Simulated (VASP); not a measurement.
The system is ZnCdSe2.

```
Zn Cd Se
1.0
    -2.93000    2.93000    5.86000
     2.93000   -2.93000    5.86000
     2.93000    2.93000   -5.86000
Zn Cd Se
2 2 4
Direct
  0.00000 0.00000 0.00000
  0.75000 0.25000 0.50000
  0.25000 0.75000 0.50000
  0.50000 0.50000 0.00000
  0.65000 0.62500 0.52500
  0.87500 0.35000 0.97500
  0.10000 0.12500 0.47500
  0.37500 0.90000 0.02500
```

The cell was built by a generator and needn't be a form met in nature.

| Item | Value |
| --- | --- |
| Program | VASP 6.6.1 |
| Task | relaxation of cell and atoms |
| Functional | PBE |
| Potentials or basis | VASP PAW PBE potentials, release 64 (Zn, Cd, Se) |
| Cutoff | 520 eV |
| k mesh | 4 × 4 × 4 |
| Occupations | gaussian, width 0.15 eV |
| Spin | no spin polarisation |

At the start: pressure 3.2 GPa; volume 25.15 Å³/atom.

Task: How do energy, volume and symmetry change on relaxing?

Result: Over 3 steps the energy falls by 13.5 meV/atom and the volume is 26.59 Å³/atom (+5.7 %); space group I-42d (No. 122, to 0.05 Å).

Step by step:
```
step  energy change (eV)  largest force (eV/Å)  pressure (GPa)  volume (Å³)
   1              0.0000                0.1445            3.24       201.23
   2             -0.0976                0.0348           -0.64       216.40
   3             -0.1080                0.0581            0.17       212.71
```

Final structure:
```yaml
crystal:
  lattice:
    - [-2.98664, 2.98664, 5.96148]
    - [2.98664, -2.98664, 5.96148]
    - [2.98664, 2.98664, -5.96148]
  atoms:
    - { symbol: Zn, position: [0.00000, 0.00000, 0.00000] }
    - { symbol: Zn, position: [0.75000, 0.25000, 0.50000] }
    - { symbol: Cd, position: [0.25000, 0.75000, 0.50000] }
    - { symbol: Cd, position: [0.50000, 0.50000, 0.00000] }
    - { symbol: Se, position: [0.65091, 0.62500, 0.52591] }
    - { symbol: Se, position: [0.87500, 0.34909, 0.97409] }
    - { symbol: Se, position: [0.09909, 0.12500, 0.47409] }
    - { symbol: Se, position: [0.37500, 0.90091, 0.02591] }
```

Run time: the PBE cell relaxation behind this (8 atoms in its input) took 96 s (wall time) on one MPI rank of Intel Xeon 6975P-C (Granite Rapids). Launch command: `mpirun -np 1 vasp_std > vasp.out`. The host was shared, so the time is rough.
